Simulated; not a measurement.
An input (plane waves, PAW) for CdI2-type CoAs2 that has something wrong with it:

```yaml
crystal:
  lattice:
    - [3.301685996184, 0.0, 0.0]
    - [-1.650842998092, 2.859343948014, 0.0]
    - [0.0, 0.0, 5.0765461923]
  atoms:
    - { symbol: Co, position: [0.0, 0.0, 0.0], spin: 1.5 }
    - { symbol: As, position: [0.3333333333333, 0.6666666666667, 0.2796136483] }
    - { symbol: As, position: [0.6666666666667, 0.3333333333333, 0.7203863517] }
basis:
  ecutwfc: 420
  ecutrho_ratio: 4
kpoints:
  mp_grid: { grid: [12, 12, 8] }
hamiltonian:
  xc: pbe
scf:
  occupations: { method: fermi_dirac, width: 0.3 }
  n_extra_bands: 0
  max_iter: 60
output:
  forces: true
  stress: true
magnetization:
  spin_polarized: true
```

Launched as:
```sh
dft run input.yaml --threads 2 --pin off --max-ram 2662MiB --backend cpu --events-out ev --progress --plain --runs-dir out
```

**Question.** What is wrong with it?

**Answer.** Too few bands. Against the sound input: scf.n_extra_bands: 0; scf.occupations: {"method": "gaussian", "width": 0.05} → {"method": "fermi_dirac", "width": 0.3} (the cap on iterations is only a precaution).

What the program printed:

```
Error: inconsistent input (scf.n_extra_bands): n_bands = 24 cannot host the net starting moment |Σ_I m_I| = 1.5000 μB: with N_el = 47 the majority spin channel must hold (N_el + |M|)/2 = 24.2500 electrons at no more than one per band — at least 25 bands (24 bands cap the reachable moment at 2·n_bands − N_el = 1.0000 μB); raise scf.n_extra_bands until at least 25 bands are solved (omitted, it auto-derives to 32)
```

The input was refused before any iteration. It ran for 0.05 s on 2 threads of Arm Neoverse V2 (shared host), peak memory 0.076 GiB. The run before the change (PBE, 420 eV, 12×12×8 mesh) gave:

| run | P (GPa) | gap on the mesh (eV) | cell moment (μB) | largest force component (eV/Å) |
| --- | --- | --- | --- | --- |
| sound | 0.0 | metal | 0.00 | 0.000 |

The two runs also differ in their start: the sound one had the moments 0.05, 0.00, 0.00 μB typed, and went on from the state of an earlier run.

This is a trial structure; measured cells of the compound in the Crystallography Open Database are in space group P21/c.
